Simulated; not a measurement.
Ge started on a Zn site in chalcopyrite ZnSiP2, 64 atoms, charge 0

All numbers come from an electronic-structure code (PAW, plane waves, no spin–orbit coupling) at the single k point (¼, ¼, ¼) without its symmetry partners. The atoms were relaxed with PBEsol in a fixed cell; other functionals are single points on those atoms unless said otherwise. The valence top and gap of the host come from the perfect supercell at Γ, which can miss a band edge that doesn't fold there, PBEsol gap 1.13 eV, HSE06 gap 1.97 eV.

Relaxed structure:

```yaml
crystal:
  lattice:
    - [10.70463, -0.00005, -0.00001]
    - [-0.00005, 10.70463, -0.00001]
    - [-0.00001, -0.00001, 10.44518]
  atoms:
    - { symbol: Zn, position: [0.00289, 0.00093, 0.00137] }
    - { symbol: Zn, position: [0.99937, 0.50171, 0.99925] }
    - { symbol: Zn, position: [0.50178, 0.99946, 0.00048] }
    - { symbol: Zn, position: [0.50468, 0.50529, 0.99884] }
    - { symbol: Zn, position: [0.00255, 0.25062, 0.25219] }
    - { symbol: Zn, position: [0.99562, 0.74847, 0.25365] }
    - { symbol: Zn, position: [0.50170, 0.75110, 0.25250] }
    - { symbol: Zn, position: [0.25397, 0.00118, 0.75203] }
    - { symbol: Zn, position: [0.24884, 0.50029, 0.75097] }
    - { symbol: Zn, position: [0.75107, 0.99790, 0.75165] }
    - { symbol: Zn, position: [0.75078, 0.49827, 0.74976] }
    - { symbol: Zn, position: [0.24898, 0.25515, 0.50344] }
    - { symbol: Zn, position: [0.25014, 0.75220, 0.50293] }
    - { symbol: Zn, position: [0.74601, 0.24835, 0.49610] }
    - { symbol: Zn, position: [0.74901, 0.74930, 0.50204] }
    - { symbol: Ge, position: [0.48138, 0.23485, 0.22527] }
    - { symbol: Si, position: [0.00268, 0.00048, 0.50132] }
    - { symbol: Si, position: [0.99874, 0.50016, 0.50047] }
    - { symbol: Si, position: [0.50329, 0.00008, 0.50333] }
    - { symbol: Si, position: [0.49738, 0.49739, 0.49582] }
    - { symbol: Si, position: [0.25037, 0.99967, 0.25031] }
    - { symbol: Si, position: [0.24390, 0.51119, 0.24977] }
    - { symbol: Si, position: [0.75872, 0.99700, 0.25124] }
    - { symbol: Si, position: [0.74738, 0.49611, 0.24727] }
    - { symbol: Si, position: [0.24978, 0.25433, 0.99916] }
    - { symbol: Si, position: [0.25057, 0.75080, 0.00085] }
    - { symbol: Si, position: [0.75734, 0.24883, 0.99882] }
    - { symbol: Si, position: [0.75244, 0.75062, 0.99976] }
    - { symbol: Si, position: [0.99972, 0.24840, 0.74663] }
    - { symbol: Si, position: [0.00118, 0.75099, 0.75012] }
    - { symbol: Si, position: [0.50197, 0.25126, 0.75168] }
    - { symbol: Si, position: [0.49931, 0.74630, 0.74911] }
    - { symbol: P, position: [0.13529, 0.12733, 0.12609] }
    - { symbol: P, position: [0.12565, 0.63121, 0.12479] }
    - { symbol: P, position: [0.64872, 0.11573, 0.11992] }
    - { symbol: P, position: [0.63394, 0.62713, 0.12618] }
    - { symbol: P, position: [0.12139, 0.12476, 0.62507] }
    - { symbol: P, position: [0.11726, 0.62485, 0.62465] }
    - { symbol: P, position: [0.61952, 0.12507, 0.62763] }
    - { symbol: P, position: [0.61724, 0.62052, 0.62282] }
    - { symbol: P, position: [0.35678, 0.39642, 0.11743] }
    - { symbol: P, position: [0.36932, 0.87526, 0.12596] }
    - { symbol: P, position: [0.87048, 0.37444, 0.12527] }
    - { symbol: P, position: [0.87238, 0.87271, 0.12484] }
    - { symbol: P, position: [0.37019, 0.11378, 0.38687] }
    - { symbol: P, position: [0.37370, 0.62080, 0.37569] }
    - { symbol: P, position: [0.87774, 0.11807, 0.37649] }
    - { symbol: P, position: [0.86966, 0.61349, 0.37617] }
    - { symbol: P, position: [0.12608, 0.38566, 0.37510] }
    - { symbol: P, position: [0.12463, 0.88137, 0.37537] }
    - { symbol: P, position: [0.61469, 0.37294, 0.36480] }
    - { symbol: P, position: [0.62752, 0.88387, 0.37558] }
    - { symbol: P, position: [0.12213, 0.36795, 0.87329] }
    - { symbol: P, position: [0.12664, 0.86861, 0.87452] }
    - { symbol: P, position: [0.62709, 0.36703, 0.87825] }
    - { symbol: P, position: [0.62438, 0.86514, 0.87411] }
    - { symbol: P, position: [0.38308, 0.37594, 0.62720] }
    - { symbol: P, position: [0.38483, 0.87516, 0.62655] }
    - { symbol: P, position: [0.88029, 0.37316, 0.62214] }
    - { symbol: P, position: [0.88320, 0.87482, 0.62467] }
    - { symbol: P, position: [0.37736, 0.13481, 0.87849] }
    - { symbol: P, position: [0.37439, 0.63070, 0.87600] }
    - { symbol: P, position: [0.87765, 0.13049, 0.87363] }
    - { symbol: P, position: [0.87492, 0.63236, 0.87324] }
```

Chemical potentials μ are those of reference phases of the elements at zero temperature by the same functional (the usual solids, diamond for C, grey Sn, and the molecules H2, N2, O2, F2, Cl2, Br2 and S8).

| functional | E(defect) − E(host) − Σ nμ + q·E_VBM (eV) | monopole (eV) | alignment (eV) | formation energy at E_F = VBM (eV) | moment (μB) | wall time, shared host |
| --- | --- | --- | --- | --- | --- | --- |
| PBEsol | 2.01 | 0.00 | 0.00 | 2.01 | 0 (no spin) | 29 s on NVIDIA H100 (relaxation) |
| HSE06 | 2.67 | 0.00 | 0.00 | 2.67 | 0 (no spin) | 63 s on NVIDIA H100 |

HSE06 one-electron levels near the gap (the ten most localised at most), from the host's valence top:

| level (eV) | spin | filling | atoms sharing it | element of the atom with most weight |
| --- | --- | --- | --- | --- |
| -0.28 | both | 2.00 | 50.4 | spread |
| 1.23 | both | 2.00 | 12.3 | Ge |

All elements are taken at their own reference at once; growth conditions shift these energies, within the limits that competing phases set.

One k point and a cell of this size can leave errors of several tenths of an eV in such numbers.
